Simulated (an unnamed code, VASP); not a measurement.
Si: VASP beside the unnamed code

```
Si
1.0
     1.50038    0.86624    1.86401
    -1.50038    0.86624    1.86401
     0.00000   -1.73249    1.86401
Si
1
Direct
  0.00000 0.00000 0.00000
```

Alike in both runs: functional PBEsol; k mesh 6 × 6 × 6; occupations gaussian, width 0.1 eV; no spin polarisation.

The unnamed code relaxed the structure, and its values are those at the end. VASP's run is a single point on that final structure, the one shown.

|  | VASP | unnamed code |
| --- | --- | --- |
| version | VASP 6.6.1 | unnamed code |
| potentials or method | VASP PAW PBE potentials, release 64 (Si) | scalar-relativistic, plane waves, PAW |
| plane-wave cutoff (eV) | 520 | 420 |
| valence electrons in the cell | 4 | 4 |

The unnamed code gave:

- gap on the k mesh at the Fermi level (eV): none
- pressure (GPa): -0.1

Problem. Estimate VASP's values.

Solution. gap on the k mesh at the Fermi level (eV): none; pressure (GPa): 0.0.

A gap of «none» marks a metal or a gap that the smearing closes.

Caveats: the k mesh is coarse (spacing up to 0.44 Å⁻¹), so the values aren't converged; the PAW data sets were made with another functional, which shifts forces and pressure a little (VASP).
